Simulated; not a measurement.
Kick test of a cell of MgSe

It comes from a database structure that was distorted and then relaxed.

All numbers below come from DFT PBE, scalar-relativistic, plane waves, PAW. Plane waves to 420 eV, a k mesh through Γ of 8×8×8 on the computed 2-atom cell and Gaussian smearing (0.02 eV); no spin polarisation.

The cell below (2 atoms, space group Fm-3m (No. 225)) is relaxed within its symmetry.

```cif
data_structure
_symmetry_space_group_name_H-M 'P 1'
_symmetry_Int_Tables_number 1
_cell_length_a 3.8945
_cell_length_b 3.8945
_cell_length_c 3.8945
_cell_angle_alpha 60.000
_cell_angle_beta 60.000
_cell_angle_gamma 60.000
_cell_volume 41.77
loop_
_atom_site_label
_atom_site_type_symbol
_atom_site_fract_x
_atom_site_fract_y
_atom_site_fract_z
_atom_site_occupancy
Mg1 Mg 0.50000 0.50000 0.50000 1
Se1 Se 0.00000 0.00000 0.00000 1
```

For the test a repeat of it with 8 atoms (edges 3.89, 6.75, 6.75 Å) was strained at random (σ = 1.5 % a component), the atoms were moved at random (σ = 0.15 Å), and all was relaxed again on a coarse 4×2×2 mesh (in the run’s order of axes) with 0.10 eV smearing, with no symmetry imposed.

Problem. Is the structure stable against such a distortion?

Solution. It returns, within 1 meV/atom of the unmoved cell on that mesh and with the same symmetry when read at 0.1 Å (Cmcm at 0.01 Å, so small strains and shifts remain). No instability shows in this cell; modes of other wave vectors, which need another repeat, aren't tested.

Wall time of the runs, where recorded: PBE single point (8 atoms), 7.8 s; PBE cell relaxation (2 runs, 2 to 8 atoms), 6.1 to 80 s each. They ran on one thread of Intel Xeon at 2.5 GHz (Skylake/Cascade Lake). Launch command: `dft run input.yaml --threads 1 --pin off --max-ram 2560MiB --backend cpu --events-out ev --progress --plain --runs-dir out`. The times give a sense of scale, and aren't a controlled comparison. The hosts were shared with other jobs. The program was a development build.
